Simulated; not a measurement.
Relaxing chromium (diamond)

Level of theory: DFT, revPBE, plane waves (420 eV) with PAW, scalar-relativistic. The PAW files were generated under PBE, with cores re-solved for the functional.

k-point mesh 11×11×11, Fermi-Dirac smearing 0.05 eV, starting moments 1.50 ×2 μB. Cell and atoms relax.

Starting structure:

```cif
data_structure
_symmetry_space_group_name_H-M 'P 1'
_symmetry_Int_Tables_number 1
_cell_length_a 3.5776
_cell_length_b 3.5776
_cell_length_c 3.5776
_cell_angle_alpha 60.000
_cell_angle_beta 60.000
_cell_angle_gamma 60.000
_cell_volume 32.38
loop_
_atom_site_label
_atom_site_type_symbol
_atom_site_fract_x
_atom_site_fract_y
_atom_site_fract_z
_atom_site_occupancy
Cr1 Cr 0.12500 0.12500 0.12500 1
Cr2 Cr 0.87500 0.87500 0.87500 1
```

Q: What cell does the relaxation end in?

A: Fd-3m with a = 5.134 Å; 16.91 Å³ per atom against 16.19 at the start (4.5 %).

Q: How much energy does the relaxation gain?

A: 10.1 meV per atom.

Path of the relaxation (the plane waves are chosen anew near the end, which can shift the energy a little):

```tsv
step	E − E(final) (meV/atom)	V (Å³/atom)	P (GPa)	max force (eV/Å)
0	10.12	16.190	4.63	0.000
1	2.50	16.557	2.17	0.000
2	0.23	16.897	0.11	0.000
3	0.23	16.915	0.00	0.000
4	0.00	16.915	0.00	0.000
```

Q: Which magnetic state does it end in?

A: non-magnetic.

Timing: the revPBE relaxation behind this (2 atoms in its input) took 11 s of wall time on 2 threads of Arm Neoverse V2. The host was shared with other jobs. The program was a development build.
